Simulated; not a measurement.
Input

```yaml
crystal:
  lattice:
    - [3.000710373, 0.0, 0.0]
    - [-1.5003551865, 2.5986914124, 0.0]
    - [0.0, 0.0, 5.9261569577]
  atoms:
    - { symbol: Cd, position: [0.3333333333, 0.6666666667, 0.25] }
    - { symbol: Cd, position: [0.6666666667, 0.3333333333, 0.75] }
hamiltonian:
  xc: pbe
  pseudopotentials:
    kind: paw
    paw:
      Cd: "pseudopotentials/Cd.paw"
basis:
  ecutwfc: 420
  fft_grid_basis: typed
kpoints:
  mp_grid: { grid: [20, 20, 9], shift: [0, 0, 0] }
magnetization:
  spin_polarized: false
scf:
  occupations: { method: fermi_dirac, width: 0.1 }
```

Terminal output

```
Engine: dft, x86_64-unknown-linux-gnu
Pseudopotentials: kind: paw
Pseudopotential: Cd, paw, valence charge 20, recommended cutoff 420 eV (normal) 
Functional definition: PBE
  parameter kappa = 0.804
  parameter beta = 0.06672455060314922
  exchange = pbe_x(kappa = kappa, mu = beta*pi^2/3)
  correlation = pbe_c(beta = beta)
Crystal: 2 atoms, lattice volume = 46.212 Å³
Basis set: ecut = 420 eV, 859 PW (Γ)
Bands: 24, of which v1, the nominal top of the filled ones, is band 20 counted from 1 (19 counted from 0)
Symmetry: 24 space group operations
Space group: P63/mmc (ITA 194), of the structure as read, at distance tolerance 3.6e-5 Å
k-points: 220 of 3600
Non-local potential: Cd, projectors of the file, l = 0: 3, l = 1: 2, l = 2: 2, l = 3: 1
PAW form: soft (Blöchl's): semilocal exchange-correlation on the pseudo side does not see the compensation charge
PAW one-centre angular grid: Cd, 590 points (default); XC on 64 Gauss nodes
Initial density: superposition of atomic densities (neutral atoms: chi_scale 0, normalization atom), corrected by the library's trained network
Initial wavefunctions: pseudopotential atomic-orbital guess
Functional: x = pbe(κ = 0.804, μ = 0.2195149727645171), c = pbe(β = 0.06672455060314922)
SCF iter   1: F=—  HF=-16508.912665 eV  |F-HF|=—  |Δ(HF+E_count)|=         —  Δρ=9.25e-4  dr2=4.76e-4  ethr=1.77e-3  ⟨swp⟩=5.7  Hψ=20186  notcnv=0
SCF iter   2: F=—  HF=-16508.913188 eV  |F-HF|=—  |Δ(HF+E_count)|=   5.23e-4  Δρ=6.23e-4  dr2=2.45e-4  ethr=1.19e-6  ⟨swp⟩=2.1  Hψ=9595  notcnv=0
SCF iter   3: F=—  HF=-16508.913180 eV  |F-HF|=—  |Δ(HF+E_count)|=   7.76e-6  Δρ=1.25e-4  dr2=1.18e-5  ethr=6.12e-7  ⟨swp⟩=2.0  Hψ=5739  notcnv=0
SCF iter   4: F=—  HF=-16508.913176 eV  |F-HF|=—  |Δ(HF+E_count)|=   4.52e-6  Δρ=4.15e-5  dr2=3.57e-7  ethr=2.95e-8  ⟨swp⟩=2.1  Hψ=6150  notcnv=0
iter 5 did not close the SCF: its close was put off for the readings that it lacked (scf_convergence_deferred on its scf_iter line)
SCF iter   5: F=-16508.913176 eV  HF=-16508.913176 eV  |F-HF|=2.94e-8  |Δ(HF+E_count)|=   6.85e-7  Δρ=1.27e-5  dr2=5.73e-8  ethr=8.93e-10  ⟨swp⟩=2.0  Hψ=8052  notcnv=0
SCF iter   6: F=-16508.913176 eV  HF=-16508.913176 eV  |F-HF|=1.07e-9  |Δ(HF+E_count)|=   1.35e-9  Δρ=3.20e-6  dr2=3.84e-9  ethr=1.43e-10  ⟨swp⟩=1.0  Hψ=15000  notcnv=0
SCF 1 converged in 6 iterations: F = -16508.913176 eV  dr2 = 3.84e-9
SCF converged after 6 iterations
Free energy (F): -16508.913176 eV
Harris-Foulkes:  -16508.913176 eV  (|F-HF|=1.07e-9)
Internal energy: -16508.895574 eV  (E = F + TS)
E sigma→0 (E₀):  -16508.904375 eV
Entropy (-TS):   -0.017603 eV (-8.801 meV/atom)
Fermi energy:    13.481030 eV
--- Per-component energies (eV) ---
  E_band       = -834.253758
  E_kinetic    = 1009.078031
  E_local      = -6131.980817  (includes V_loc(G=0)·N_el)
  E_nonlocal   = 64.069032
  E_hartree    = 2872.571854
  E_xc         = -354.010228
  E_vxc        = -444.003327  (∫ρ·V_xc dr)
  E_paw        = -8164.067181  (= ΣΔE_a)
  E_vpaw       = -1076.556616  (= ΣTr[D̂ρ^β])
  E_aug_tail   = 0.000027  (compensation charges beyond the density's cutoff)
  E_ewald      = -5804.556292
  E_smearing   = -0.017603  (= −TS)
  E_closure    = 0.000000  (closes the sum)
  Σ components = -16508.913176   (vs F -16508.913176, Δ=0.00e0)
```

Timing: the run behind this (2 atoms in its input) took 11 s of wall time on one thread (processor not recorded). The program was a development build.
